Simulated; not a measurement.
**AlGaAs2: how the settings move a single-point run**

How sensitive is a single-point run of AlGaAs2 to its settings? A reference run comes first, then four runs with altered input. The cell is built on a prototype (ordering on rocksalt) and needn't be the phase found in nature.

Program: an electronic-structure code. Level of theory: reference: DFT, HSE06, plane waves, PAW. These are calculated values, not measurements.

**1. The structure to begin with**

Symmetry: R-3m, No. 166, trigonal system. The conventional cell has a = 3.717 Å, b = 3.717 Å, c = 18.707 Å, α = 90.00°, β = 90.00°, γ = 120.00°. Al (site symmetry -3m) is surrounded by 6 As at 2.63 Å. Ga (site symmetry -3m) has 6 As at 2.68 Å in its first shell of neighbours. As (site symmetry 3m) has 3 Al at 2.63 Å and 3 Ga at 2.68 Å in its first shell of neighbours.

Structure file:

```
CELL_PARAMETERS angstrom
1.85843 1.07296 6.23564
-1.85843 1.07296 6.23564
0.00000 -2.14593 6.23564
ATOMIC_POSITIONS crystal
Al 0.00000 0.00000 0.00000
Ga 0.50000 0.50000 0.50000
As 0.25225 0.25225 0.25225
As 0.74775 0.74775 0.74775
```

**2. The reference run**

File input.yaml:

```yaml
crystal:
  lattice:
    - [1.8584258963, 1.0729626915, 6.2356433369]
    - [-1.8584258963, 1.0729626915, 6.2356433369]
    - [0.0, -2.145925383, 6.2356433369]
  atoms:
    - { symbol: Al, position: [1.0, 0.0, 0.0] }
    - { symbol: Ga, position: [0.5, 0.5, 0.5] }
    - { symbol: As, position: [0.2522549748, 0.2522549748, 0.2522549748] }
    - { symbol: As, position: [0.7477450252, 0.7477450252, 0.7477450252] }
kpoints:
  mp_grid: { grid: [4, 4, 4] }
hamiltonian:
  xc: hse06
scf:
  occupations: { method: fermi_dirac, width: 0.02 }
  n_extra_bands: 5
output:
  forces: true
  stress: true
  eigenvalues: true
```

On the command line:

```console
dft run input.yaml --threads 4 --pin off --max-ram 3686MiB --backend cpu --events-out ev --progress --plain --runs-dir out
```

Log (excerpt; [...] marks lines left out):

```text
Warning: output.stress: scf.convergence.dr2_threshold = 1e-7 eV (the SCF's general default) is looser than the 4e-10 eV advised for a printed stress (1e-10 eV for each atom of the cell: 4). What an SCF threshold leaves in a stress goes as its square root, and in the free energy as the [...]
Warning: output.stress: scf.exx.energy_threshold = 1e-6 eV is looser than the 4e-8 eV advised for a stress under a hybrid functional (1e-8 eV for each atom of the cell: 4). Every SCF of the exchange loop can meet its threshold on dr2 while the loop round them stops early: no threshold on [...]
Warning: RAYON_NUM_THREADS=4 ignored (pool sized by the plan → 4); use --threads N
[...]
scf.n_extra_bands = 5 over 23 filled bands (N_el = 46.0): the run solves 28 bands
[...]
Pseudopotentials: kind: paw
Pseudopotential: Al, paw, valence charge 3, recommended cutoff 420 eV (normal), Al.paw
Pseudopotential: Ga, paw, valence charge 13, recommended cutoff 420 eV (normal), Ga.paw
Pseudopotential: As, paw, valence charge 15, recommended cutoff 420 eV (normal), As.paw
Functional definition: HSE06
[...]
Crystal: 4 atoms, lattice volume = 74.604 Å³
Basis set: ecut = 420 eV, 1461 PW (Γ), FFT grids on a1−a3, a2−a3, a3, exchange–correlation on 50×50×90 points (8 copies of the dense FFT grid, shifted against one another)
Bands: 28, of which v1, the nominal top of the filled ones, is band 23 counted from 1 (22 counted from 0)
Symmetry: 12 space group operations
Space group: R-3m (ITA 166), of the structure as read, at distance tolerance 4.2e-5 Å
k-points: 13 of 64
[...]
SCF iter   1: F=—  HF=-14032.931245 eV  |F-HF|=—  |Δ(HF+E_count)|=         —  Δρ=3.84e-3  dr2=1.76e-2  ethr=1.77e-3  ⟨swp⟩=6.8  Hψ=1445  notcnv=0
[...]
Frozen-core exchange: fock
[...]
SCF 2 stopped early in 6 iterations: F = -14036.022890 eV  dr2 = 1.76e-6
[...]
hybrid outer 1: dexx = +2.848e-2 eV, tail = 1.19e-4 eV
[...]
Frozen-core exchange: fock
[...]
SCF iter   5: F=-14036.023003 eV  HF=-14036.023003 eV  |F-HF|=1.36e-9  |Δ(HF+E_count)|=   1.43e-8  Δρ=2.32e-6  dr2=2.76e-9  ethr=1.14e-10  ⟨swp⟩=3.9  Hψ=804  notcnv=0  defer=2
[...]
hybrid outer 2: dexx = +1.622e-6 eV, tail = 5.15e-8 eV, Δε = 3.54e-3 eV (about 1.09e-4 eV left of the loop's levels), ΔF = 3.53e-3 eV/Å (tail 8.58e-4)
hybrid SCF converged: 2 outer / 11 inner (+10 warm-up), last move |dexx| = 1.62e-6 eV, tail = 5.15e-8 eV
Stability not checked: this state was not tested for a lower state beside it, because the functional holds exact exchange (a hybrid, or Hartree-Fock), whose exchange loop this test does not read (fock_operator; see scf.lower_state_search)
Free energy (F): -14036.023002 eV
Frozen-core exchange: fock
[...]
E sigma→0 (E₀):  -14036.022051 eV
Entropy (-TS):   -0.001901 eV (-0.475 meV/atom)
Fermi energy:    9.943253 eV
[...]
--- Forces (eV/Å), atoms counted from 1 ---
  atom   1  Al    -0.00000000     0.00000000     0.00000000
  atom   2  Ga    -0.00000000     0.00000000     0.00000000
  atom   3  As     0.00000000     0.00000000     0.29673345
  atom   4  As    -0.00000000    -0.00000000    -0.29673345
[...]
--- Stress (GPa, compression-positive) ---
       -0.822877      -0.000000       0.000000
       -0.000000      -0.822877      -0.000000
        0.000000      -0.000000       1.017939
  P = ⅓ Tr σ = -0.2093 GPa (-2.093 kbar)
--- Band table (eV; the first three rows and the last of 13) ---
[...]
```

Wall time 30 s (4 threads of Arm Neoverse N1, shared host); peak memory 1.4 GiB.

**3. Changing settings: xc r2scan**

Changes to input.yaml since step 2:

```diff
@@ -13,3 +13,3 @@
 hamiltonian:
-  xc: hse06
+  xc: r2scan
 scf:
```

On the command line:

```console
dft run input.yaml --threads 4 --pin off --max-ram 3686MiB --backend cpu --events-out ev --progress --plain --runs-dir out
```

Log (excerpt; [...] marks lines left out):

```text
Warning: RAYON_NUM_THREADS=4 ignored (pool sized by the plan → 4); use --threads N
[...]
scf.n_extra_bands = 5 over 23 filled bands (N_el = 46.0): the run solves 28 bands
[...]
[... 1 set-up line as earlier in the session ...]
Pseudopotential: Al, paw, valence charge 3, recommended cutoff 500 eV (meta_gga), Al.paw
Pseudopotential: Ga, paw, valence charge 13, recommended cutoff 500 eV (meta_gga), Ga.paw
Pseudopotential: As, paw, valence charge 15, recommended cutoff 500 eV (meta_gga), As.paw
Functional definition: r2SCAN
[...]
Crystal: 4 atoms, lattice volume = 74.604 Å³
Basis set: ecut = 500 eV, 1895 PW (Γ), FFT grids on a1−a3, a2−a3, a3, exchange–correlation on 120×120×200 points (64 copies of the dense FFT grid, shifted against one another)
Bands: 28, of which v1, the nominal top of the filled ones, is band 23 counted from 1 (22 counted from 0)
[... 1 set-up line as earlier in the session ...]
[...]
SCF iter   1: F=—  HF=-14060.050126 eV  |F-HF|=—  |Δ(HF+E_count)|=         —  Δρ=8.09e-3  dr2=5.01e-2  dr2_τ=9.70e-3  ethr=1.77e-3  ⟨swp⟩=6.6  Hψ=1563  notcnv=0
[...]
SCF iter   8: F=-14060.108903 eV  HF=-14060.108903 eV  |F-HF|=4.49e-9  |Δ(HF+E_count)|=   9.78e-8  Δρ=3.41e-6  dr2=1.17e-8  dr2_τ=1.69e-10  ethr=2.17e-10  ⟨swp⟩=7.2  Hψ=1413  notcnv=0
[...]
SCF converged after 8 iterations
Free energy (F): -14060.108903 eV
[...]
E sigma→0 (E₀):  -14060.107342 eV
Entropy (-TS):   -0.003122 eV (-0.780 meV/atom)
Fermi energy:    9.986073 eV
[...]
--- Forces (eV/Å), atoms counted from 1 ---
  atom   1  Al    -0.00000000    -0.00000000     0.00000000
  atom   2  Ga    -0.00000000     0.00000000    -0.00000000
  atom   3  As     0.00000000     0.00000000     0.26140962
  atom   4  As    -0.00000000    -0.00000000    -0.26140962
[...]
--- Stress (GPa, compression-positive) ---
       -0.448815      -0.000000       0.000000
       -0.000000      -0.448815      -0.000000
        0.000000      -0.000000       1.237813
  P = ⅓ Tr σ = 0.1134 GPa (1.134 kbar)
--- Band table (eV; the first three rows and the last of 13) ---
[...]
```

Wall time 3.2 s (4 threads of Arm Neoverse N1, shared host); peak memory 0.57 GiB.

A change of functional puts the total energy on another scale; the pressure goes from -0.2 to 0.1 GPa and the largest force goes from 0.30 to 0.26 eV/Å. Cost: 8 SCF cycles against 21, 3.2 s against 30 s.

**4. Changing settings: exchange pbe, correlation pbe, coeff 0.4**

Changes to input.yaml since step 2:

```diff
@@ -13,3 +13,3 @@
 hamiltonian:
-  xc: hse06
+  xc: { exchange: pbe, correlation: pbe, exx: { coeff: 0.4 } }
 scf:
```

On the command line:

```console
dft run input.yaml --threads 4 --pin off --max-ram 3686MiB --backend cpu --events-out ev --progress --plain --runs-dir out
```

Log (excerpt; [...] marks lines left out):

```text
Warning: output.stress: scf.convergence.dr2_threshold = 1e-7 eV (the SCF's general default) is looser than the 4e-10 eV advised for a printed stress (1e-10 eV for each atom of the cell: 4). What an SCF threshold leaves in a stress goes as its square root, and in the free energy as the [...]
Warning: output.stress: scf.exx.energy_threshold = 1e-6 eV is looser than the 4e-8 eV advised for a stress under a hybrid functional (1e-8 eV for each atom of the cell: 4). Every SCF of the exchange loop can meet its threshold on dr2 while the loop round them stops early: no threshold on [...]
Warning: RAYON_NUM_THREADS=4 ignored (pool sized by the plan → 4); use --threads N
[...]
scf.n_extra_bands = 5 over 23 filled bands (N_el = 46.0): the run solves 28 bands
[...]
[... 4 set-up lines as earlier in the session ...]
Functional definition: unnamed
[...]
Crystal: 4 atoms, lattice volume = 74.604 Å³
[...]
SCF iter   2: F=-14038.082091 eV  HF=-14038.082091 eV  |F-HF|=9.82e-11  |Δ(HF+E_count)|=   4.51e-9  Δρ=4.48e-7  dr2=1.83e-10  ethr=1.64e-12  ⟨swp⟩=4.4  Hψ=1218  notcnv=0
[...]
hybrid outer 5: dexx = +1.356e-9 eV, tail = 4.85e-10 eV, Δε = 7.18e-5 eV (about 1.61e-5 eV left of the loop's levels), ΔF = 2.83e-4 eV/Å (tail 9.87e-5)
hybrid SCF converged: 5 outer / 37 inner (+11 warm-up), last move |dexx| = 1.36e-9 eV, tail = 4.85e-10 eV
Stability not checked: this state was not tested for a lower state beside it, because the functional holds exact exchange (a hybrid, or Hartree-Fock), whose exchange loop this test does not read (fock_operator; see scf.lower_state_search)
Free energy (F): -14038.082091 eV
Frozen-core exchange: fock
[...]
E sigma→0 (E₀):  -14038.081658 eV
Entropy (-TS):   -0.000867 eV (-0.217 meV/atom)
Fermi energy:    9.642501 eV
[...]
--- Forces (eV/Å), atoms counted from 1 ---
  atom   1  Al    -0.00000000     0.00000000     0.00000000
  atom   2  Ga    -0.00000000     0.00000000    -0.00000000
  atom   3  As     0.00000000     0.00000000     0.24292300
  atom   4  As    -0.00000000    -0.00000000    -0.24292300
[...]
--- Stress (GPa, compression-positive) ---
       -2.769021      -0.000000      -0.000000
       -0.000000      -2.769021      -0.000000
       -0.000000      -0.000000      -0.309056
  P = ⅓ Tr σ = -1.9490 GPa (-19.490 kbar)
--- Band table (eV; the first three rows and the last of 13) ---
[...]
```

Run time: 43 s. Hardware: 4 threads of Arm Neoverse N1, shared host; peak memory 1.4 GiB.

After a change of functional the difference of the totals has no physical meaning; the pressure goes from -0.2 to -1.9 GPa and the largest force goes from 0.30 to 0.24 eV/Å. At this fixed cell a lower pressure means that this functional prefers a smaller volume than the reference. Cost: 48 SCF cycles against 21, 43 s against 30 s.

**5. Changed: exchange pbe, correlation pbe, coeff 0.1, omega 0.1**

Changes to input.yaml since step 2:

```diff
@@ -13,3 +13,3 @@
 hamiltonian:
-  xc: hse06
+  xc: { exchange: pbe, correlation: pbe, exx: { coeff: 0.1, omega: 0.1 } }
 scf:
```

On the command line:

```console
dft run input.yaml --threads 4 --pin off --max-ram 3686MiB --backend cpu --events-out ev --progress --plain --runs-dir out
```

Log (excerpt; [...] marks lines left out):

```text
Warning: output.stress: scf.convergence.dr2_threshold = 1e-7 eV (the SCF's general default) is looser than the 4e-10 eV advised for a printed stress (1e-10 eV for each atom of the cell: 4). What an SCF threshold leaves in a stress goes as its square root, and in the free energy as the [...]
Warning: output.stress: scf.exx.energy_threshold = 1e-6 eV is looser than the 4e-8 eV advised for a stress under a hybrid functional (1e-8 eV for each atom of the cell: 4). Every SCF of the exchange loop can meet its threshold on dr2 while the loop round them stops early: no threshold on [...]
Warning: RAYON_NUM_THREADS=4 ignored (pool sized by the plan → 4); use --threads N
[...]
scf.n_extra_bands = 5 over 23 filled bands (N_el = 46.0): the run solves 28 bands
[...]
[... 5 set-up lines as earlier in the session ...]
[...]
Crystal: 4 atoms, lattice volume = 74.604 Å³
[...]
SCF iter   7: F=-14034.117794 eV  HF=-14034.117794 eV  |F-HF|=2.76e-10  |Δ(HF+E_count)|=  7.93e-10  Δρ=2.64e-7  dr2=2.48e-10  ethr=7.96e-12  ⟨swp⟩=3.1  Hψ=704  notcnv=0  defer=1
[...]
hybrid outer 2: dexx = +5.895e-7 eV, tail = 1.43e-9 eV, Δε = 1.97e-3 eV (about 3.76e-5 eV left of the loop's levels), ΔF = 9.91e-4 eV/Å (tail 1.88e-4)
hybrid SCF converged: 2 outer / 14 inner (+11 warm-up), last move |dexx| = 5.89e-7 eV, tail = 1.43e-9 eV
Stability not checked: this state was not tested for a lower state beside it, because the functional holds exact exchange (a hybrid, or Hartree-Fock), whose exchange loop this test does not read (fock_operator; see scf.lower_state_search)
Free energy (F): -14034.117794 eV
Frozen-core exchange: fock
[...]
E sigma→0 (E₀):  -14034.115684 eV
Entropy (-TS):   -0.004220 eV (-1.055 meV/atom)
Fermi energy:    10.043593 eV
[...]
--- Forces (eV/Å), atoms counted from 1 ---
  atom   1  Al    -0.00000000     0.00000000     0.00000000
  atom   2  Ga    -0.00000000     0.00000000     0.00000000
  atom   3  As     0.00000000     0.00000000     0.29417650
  atom   4  As    -0.00000000    -0.00000000    -0.29417650
[...]
--- Stress (GPa, compression-positive) ---
        0.630685      -0.000000       0.000000
       -0.000000       0.630685      -0.000000
        0.000000      -0.000000       2.519145
  P = ⅓ Tr σ = 1.2602 GPa (12.602 kbar)
--- Band table (eV; the first three rows and the last of 13) ---
[...]
```

It took 30 s on 4 threads of Arm Neoverse N1, shared host; peak memory 1.4 GiB.

After a change of functional the difference of the totals has no physical meaning; the pressure goes from -0.2 to 1.3 GPa. At this fixed cell a higher pressure means that this functional prefers a larger volume than the reference.

**6. Changed: occupations.method methfessel_paxton, occupations.width 0.2**

Changes to input.yaml since step 2:

```diff
@@ -15,3 +15,3 @@
 scf:
-  occupations: { method: fermi_dirac, width: 0.02 }
+  occupations: { method: methfessel_paxton, width: 0.2 }
   n_extra_bands: 5
```

On the command line:

```console
dft run input.yaml --threads 4 --pin off --max-ram 3686MiB --backend cpu --events-out ev --progress --plain --runs-dir out
```

Log (excerpt; [...] marks lines left out):

```text
Warning: output.stress: scf.convergence.dr2_threshold = 1e-7 eV (the SCF's general default) is looser than the 4e-10 eV advised for a printed stress (1e-10 eV for each atom of the cell: 4). What an SCF threshold leaves in a stress goes as its square root, and in the free energy as the [...]
Warning: output.stress: scf.exx.energy_threshold = 1e-6 eV is looser than the 4e-8 eV advised for a stress under a hybrid functional (1e-8 eV for each atom of the cell: 4). Every SCF of the exchange loop can meet its threshold on dr2 while the loop round them stops early: no threshold on [...]
Warning: RAYON_NUM_THREADS=4 ignored (pool sized by the plan → 4); use --threads N
[...]
scf.n_extra_bands = 5 over 23 filled bands (N_el = 46.0): the run solves 28 bands
[...]
[... 5 set-up lines as earlier in the session ...]
[...]
Crystal: 4 atoms, lattice volume = 74.604 Å³
[...]
hybrid SCF converged: 3 outer / 17 inner (+10 warm-up), last move |dexx| = 3.35e-9 eV, tail = 1.75e-9 eV
Stability not checked: this state was not tested for a lower state beside it, because the functional holds exact exchange (a hybrid, or Hartree-Fock), whose exchange loop this test does not read (fock_operator; see scf.lower_state_search)
Free energy (F): -14036.019052 eV
Frozen-core exchange: fock
[...]
E sigma→0 (E₀):  -14036.020518 eV
Entropy (-TS):   0.005863 eV (1.466 meV/atom)
Fermi energy:    9.982286 eV
Step filling:    the computed levels leave a gap of 0.0000 eV = 0.0 smearing widths at the electron count; against every level under it full and every level over it empty, smearing changes F+E_penalty+E_count by +2.298 meV and its σ→0 estimate by +0.832 meV
[...]
--- Forces (eV/Å), atoms counted from 1 ---
  atom   1  Al    -0.00000000     0.00000000     0.00000000
  atom   2  Ga    -0.00000000     0.00000000     0.00000000
  atom   3  As     0.00000000     0.00000000     0.29994076
  atom   4  As    -0.00000000    -0.00000000    -0.29994076
[...]
--- Stress (GPa, compression-positive) ---
       -0.862060      -0.000000       0.000000
       -0.000000      -0.862060      -0.000000
        0.000000      -0.000000       1.270775
  P = ⅓ Tr σ = -0.1511 GPa (-1.511 kbar)
--- Band table (eV; the first three rows and the last of 13) ---
[...]
```

It took 34 s on 4 threads of Arm Neoverse N1, shared host; peak memory 1.4 GiB.

Changing the smearing hardly moves the energy: +0.4 meV/atom. Cost: 27 SCF cycles against 21.

**7. All runs together**

```tsv
run	ending	energy change	pressure (GPa)	gap (eV)	force (eV/Å)	cycles	time
reference	converged	0	-0.2	0.00	0.30	21	30 s
1: xc r2scan	converged	not comparable	0.1	0.00	0.26	8	3.2 s
2: exchange pbe, correlation pbe, coeff 0.4	converged	not comparable	-1.9	0.00	0.24	48	43 s
3: exchange pbe, correlation pbe, coeff 0.1, omega 0.1	converged	not comparable	1.3	0.00	0.29	25	30 s
4: occupations.method methfessel_paxton, occupations.width 0.2	converged	+0.4 meV/atom (σ→0)	-0.2	0.00	0.30	27	34 s
```

Residual by cycle in the longest SCF loop of each run; runs are numbered as in the table. The quantity is the density residual dr2, in eV.

```tsv
cycle	reference	run 1	run 2	run 3	run 4
1	0.0176	0.0501	3.7e-5	0.0179	0.0162
2	0.00777	0.0154	3.0e-5	0.00805	0.00714
3	7.6e-4	0.00247	3.0e-5	5.6e-4	7.3e-4
5	2.9e-5	3.3e-5	2.9e-6	2.6e-5	2.4e-5
6	5.0e-6	2.6e-6	2.6e-6	5.2e-6	3.8e-6
7	9.9e-7	1.5e-7	2.6e-6	1.0e-6	9.6e-7
8	1.1e-7	1.2e-8	8.7e-7	1.2e-7	8.1e-8
9	6.1e-9	-	8.3e-7	8.7e-9	4.7e-9
10	3.0e-10	-	3.0e-7	5.7e-10	2.9e-10
12	-	-	6.3e-8	-	-
13	-	-	8.4e-10	-	-
14	-	-	3.4e-11	-	-
```

What this shows: «occupations.method methfessel_paxton, occupations.width 0.2» moves the energy by +0.4 meV/atom. Of the variants the dearest is «exchange pbe, correlation pbe, coeff 0.4» (43 s), the cheapest «xc r2scan» (3.2 s), on a shared host.
